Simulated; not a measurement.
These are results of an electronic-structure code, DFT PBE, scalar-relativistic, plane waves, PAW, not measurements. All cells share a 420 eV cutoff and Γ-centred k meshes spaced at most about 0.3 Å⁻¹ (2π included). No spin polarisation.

These are static total energies at zero pressure.

Two relaxed structures of Li3IF2:

1.

```
CELL_PARAMETERS angstrom
5.68868 0.00000 0.00000
-2.84434 4.92654 0.00000
0.00000 0.00000 4.22474
ATOMIC_POSITIONS crystal
Li 0.62570 0.62570 0.00000
Li 0.00000 0.37430 0.00000
Li 0.37430 0.00000 0.00000
I 0.00000 0.00000 0.50000
F 0.66667 0.33333 0.00000
F 0.33333 0.66667 0.00000
```

2.

```
CELL_PARAMETERS angstrom
6.17955 0.00000 0.00000
-3.08977 5.35165 0.00000
0.00000 0.00000 5.49901
ATOMIC_POSITIONS crystal
Li 0.50000 0.00000 0.50000
Li 0.00000 0.50000 0.50000
Li 0.50000 0.50000 0.50000
I 0.00000 0.00000 0.50000
F 0.33333 0.66667 0.50000
F 0.66667 0.33333 0.50000
```

**Question.** Which is lower in energy, and by how much?

**Answer.** Cell 1 is lower, by 55 meV/atom. Cell 1 has space group P-62m (No. 189), 19.7 Å³/atom and a gap of 4.50 eV on its mesh; cell 2 has space group P6/mmm (No. 191), 30.3 Å³/atom and a gap of 3.86 eV. In cell 1, Li has 2 F at 1.79 Å and 2 I at 3.00 Å; I is surrounded by 6 Li at 3.00 Å; around F lie 3 Li at 1.79 Å. In cell 2, Li is surrounded by 2 F at 1.78 Å, 2 I at 3.09 Å and 4 Li at 3.09 Å; I has 6 Li at 3.09 Å and 6 F at 3.57 Å; F has 3 Li at 1.78 Å, 3 I at 3.57 Å and 3 F at 3.57 Å. Origin: cell 1, invented, then shaken at random and relaxed again; cell 2, invented. Shaken at random and relaxed again, cell 2 falls into cell 1, 55 meV/atom lower, so it is a saddle point or a shallow minimum. Checks on cell 1: no imaginary mode at Γ (other wave vectors untested).

No dispersion correction is applied, so the spacing and binding between layers, chains or molecules are poorly described (P6/mmm), and this can change margins and order among such cells. These runs have no spin–orbit coupling, which can matter for I. Kohn–Sham gaps at this level usually fall short of measured ones. The missing spin–orbit coupling can work the other way here. Cells without such a test can be saddle points.
